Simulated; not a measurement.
InGaN2 as one 4-atom ordering (R3m) on the zincblende lattice, relaxed with r2SCAN. Space group R3m (No. 160), trigonal; a = 3.354 Å, c = 16.571 Å in the conventional setting, 13.46 Å³ an atom. Ga is surrounded by 4 N at 1.92–2.03 Å; In is surrounded by 4 N at 2.11–2.17 Å; N is surrounded by 3 Ga at 2.03 Å and 1 In at 2.17 Å; N is surrounded by 1 Ga at 1.92 Å and 3 In at 2.11 Å.

The axes x, y and z are those of this cell:
```xyz
4
Lattice="1.6771 0.9683 5.5235 -1.6771 0.9683 5.5235 0.0000 -1.9366 5.5235" Properties=species:S:1:pos:R:3 pbc="T T T"
Ga    1.6771    0.9683    5.5064
In    0.0000    0.0000    8.2765
N     0.0000    0.0000    6.1048
N     0.0000    0.0000   14.6343
```

Unstrained: The r2SCAN gap is direct at Γ: 0.529 eV. The HSE06 gap is direct at Γ: 1.250 eV. Meshes: r2SCAN 8×8×8, HSE06 6×6×6. Strains are changes of length per length. After each strain the atoms were relaxed again with r2SCAN within the symmetry that the strain leaves, so tilts or polar shifts that break it weren't tested; points keep the names that they have in the unstrained zone. Simulation only: spin-unpolarised, and no claim that this is the phase found in nature.

Question: Apply uniaxial -5.82 % along x, other directions held. How far does the gap move, against the unstrained cell?

Answer: r2SCAN: the gap goes from 0.529 to 0.451 eV (-0.078 eV); with r2SCAN the top three valence levels at Γ, grouped 2+1 from the top over 274 meV, become 1+1+1 over 654 meV. HSE06: the gap goes from 1.250 to 1.217 eV (-0.033 eV). The r2SCAN energy rises by 42.3 meV an atom.

Spin-orbit coupling is left out, which matters wherever the heavy atoms make up the band edges.

The splittings at Γ are without spin-orbit coupling, which regroups them where it is of like size or larger.

Timing: 7 timed runs behind this (inputs of 4 atoms) needed 4.6 s to 2.8 min of wall time each (median 26 s), on 2 to 4 threads of AMD EPYC 7R43 (Zen 3), where recorded. Among them: r2SCAN single point (2 runs), 9.5 to 14 s each on 2 to 4 threads; r2SCAN relaxation, 37 s on 2 threads; HSE06 single point (2 runs), 2.3 to 2.8 min each on 2 to 4 threads. This isn't a like-for-like benchmark. Some hosts were shared, so the times are rough. The program was a development build.
